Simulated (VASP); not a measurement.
Ta4N3: work function with PBEsol+D3(BJ)

Slab: Ta4N3, a slab with vacuum.

```
Ta N
1.0
     2.90928    0.00000    0.00000
    -1.45464    2.51951    0.00000
     0.00000    0.00000   30.39786
Ta N
4 3
Direct
  0.00000 0.00000 0.35938
  0.00000 0.00000 0.45334
  0.00000 0.00000 0.54774
  0.00000 0.00000 0.64172
  0.33333 0.66667 0.40701
  0.33333 0.66667 0.50054
  0.33333 0.66667 0.59409
```

The cell was built by a generator and needn't be a form met in nature.

```json
{
  "Program": "VASP 6.6.1",
  "Task": "work function",
  "Functional": "PBEsol",
  "Dispersion": "D3(BJ)",
  "Potentials or basis": "VASP PAW PBE potentials, release 64 (Ta_pv, N)",
  "Cutoff": "520 eV",
  "k mesh": "13 × 13 × 1",
  "Occupations": "methfessel-paxton, width 0.1 eV",
  "Spin": "no spin polarisation",
  "Dipole correction": "yes",
  "Further INCAR settings": "ALGO = Normal; EDIFF = 1e-06"
}
```

```
Largest force                   : 0.013 eV/Å
Band gap on the k mesh          : none (metal or under the smearing width)
Dispersion energy per atom      : -0.379 eV
Work function of the upper face : 5.14 eV
Work function of the lower face : 5.14 eV
```

Forces in eV/Å, atoms in the order of the input:
```
Ta   0.000  0.000 -0.005
Ta   0.000  0.000  0.013
Ta   0.000  0.000 -0.007
Ta   0.000  0.000  0.002
N    0.000  0.000 -0.006
N    0.000  0.000  0.003
N    0.000  0.000  0.001
```

Levels at points of the mesh, in eV from the Fermi level:
```csv
k point,band 28,band 29,band 30,band 31,band 32,band 33
"(0.00, 0.00, 0.00)",-0.97,0.24,0.24,0.48,0.62,0.62
```

Wall time 3.1 min on 2 MPI ranks on Intel(R) Xeon(R) Platinum 8488C (Sapphire Rapids) (shared host), peak memory 0.44 GiB a rank.

Caveat: the PAW data sets were made with another functional, which shifts forces and pressure a little. The run has no spin-orbit coupling, so splittings on Ta are missing.
